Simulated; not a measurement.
**ThTeO (PbFCl type): exact exchange against the cheap answer**

One table from this session's results is given with a row withheld; the runs are named, their logs left out.

Method: DFT at several levels, plane waves, PAW.

1 further run of the same task is left out (set aside as unsound or not needed).

### Starting point

Symmetry: P4/nmm, No. 129, tetragonal system. The conventional cell has a = 4.119 Å, b = 4.119 Å, c = 7.546 Å, α = 90.00°, β = 90.00°, γ = 90.00°. Around Th (site symmetry 4mm) lie 4 O at 2.43 Å and 5 Te at 3.27 to 3.49 Å. O (site symmetry -4m2) has 4 Th at 2.43 Å as nearest neighbours. Te (site symmetry 4mm) has 5 Th at 3.27 to 3.49 Å as nearest neighbours.

Coordinates:

```
CELL_PARAMETERS angstrom
4.11894 0.00000 0.00000
0.00000 4.11894 0.00000
0.00000 0.00000 7.54557
ATOMIC_POSITIONS crystal
Th 0.50000 0.00000 0.17003
Th 0.00000 0.50000 0.82997
O 0.00000 0.00000 0.00000
O 0.50000 0.50000 0.00000
Te 0.50000 0.00000 0.63261
Te 0.00000 0.50000 0.36739
```

An earlier run on this cell at PBE gave 2.56 GPa at 21.336 Å³/atom (6×6×4 mesh), gap on the mesh 0.11 eV.

The cell stays fixed from here on.

Levels to run, all on a 4×4×4 mesh: PBE; HSE06 form (screening 0.6 Å⁻¹); PBE0 form (fraction 0.15); HSE06 form (fraction 0.1). Hardware: 8 threads of Arm Neoverse V2, shared host.

The first run:

input.yaml

```yaml
crystal:
  lattice:
    - [4.1189372872, 0.0, 0.0]
    - [0.0, 4.1189372872, 0.0]
    - [0.0, 0.0, 7.5455666267]
  atoms:
    - { symbol: Th, position: [0.5, 0.0, 0.1700315307] }
    - { symbol: Th, position: [0.0, 0.5, 0.8299684693] }
    - { symbol: O, position: [0.0, 0.0, 0.0] }
    - { symbol: O, position: [0.5, 0.5, 0.0] }
    - { symbol: Te, position: [0.5, 0.0, 0.632612712] }
    - { symbol: Te, position: [0.0, 0.5, 0.367387288] }
basis:
  ecutwfc: 420
  ecutrho_ratio: 4
kpoints:
  mp_grid: { grid: [4, 4, 4] }
hamiltonian:
  xc: pbe
scf:
  occupations: { method: gaussian, width: 0.05 }
output:
  forces: true
  stress: true
  eigenvalues: true
  populations: true
  hubbard: { sites: [{ species: Th, l: f }] }
  write_density: true
  write_potential: true
  elf: true
  volumetric_format: npy
```

The run is started by

```console
dft run input.yaml --threads 8 --pin off --max-ram 12288MiB --backend cpu --events-out ev --progress --plain --runs-dir out
```

Steps of the session up to this table: PBE; HSE06 form (screening 0.6 Å⁻¹); PBE0 form (fraction 0.15); HSE06 form (fraction 0.1).

One of the session's tables, all rows but one given; the rest of the session is left out.

| level | gap on the mesh (eV) | pressure (GPa) |
| --- | --- | --- |
| PBE | 0.11 | 2.6 |
| HSE06 form (screening 0.6 Å⁻¹) | 0.33 | 1.3 |
| PBE0 form (fraction 0.15) | ? | ? |
| HSE06 form (fraction 0.1) | 0.34 | 1.8 |

**Question.** Estimate the row for PBE0 form (fraction 0.15).

The run gave: gap on the mesh (eV): 0.85; pressure (GPa): 1.4. In the column «gap on the mesh (eV)» it is the highest.

Changes count from PBE. Times are on 8 threads of Arm Neoverse V2, shared host; the hybrid runs also made densities of states.

Against 0.11 eV at PBE, the runs with exact exchange give 0.33 (HSE06 form (screening 0.6 Å⁻¹)) to 0.85 eV (PBE0 form (fraction 0.15)). The pressure spans 1.3 to 2.6 GPa, negative where a level wants a smaller cell on this coarse mesh, whose own error is in all of them. The median run with exact exchange took 17 times the CPU time of the cheap one. Gaps are over this coarse mesh alone, and total energies of different levels can't be compared. Spin–orbit coupling is left out, though the cell holds Th; in elements this heavy it can shift levels and gaps by tenths of an eV. The program warned that the SCF threshold is loose for the stress of this hybrid run.

Limits of these values: Warnings in the runs' records: stress exchange threshold loose, stress scf threshold loose.

Run times: 5 timed runs behind this (inputs of 6 atoms) took 1.4 to 23 s of wall time each (median 21 s), on 8 threads of Arm Neoverse V2. Among them: PBE single point, 1.4 s; PBE fixed-volume relaxation, 8.9 s. Each time covers all that its run computed. The machines were shared with other jobs. The program was a development build.
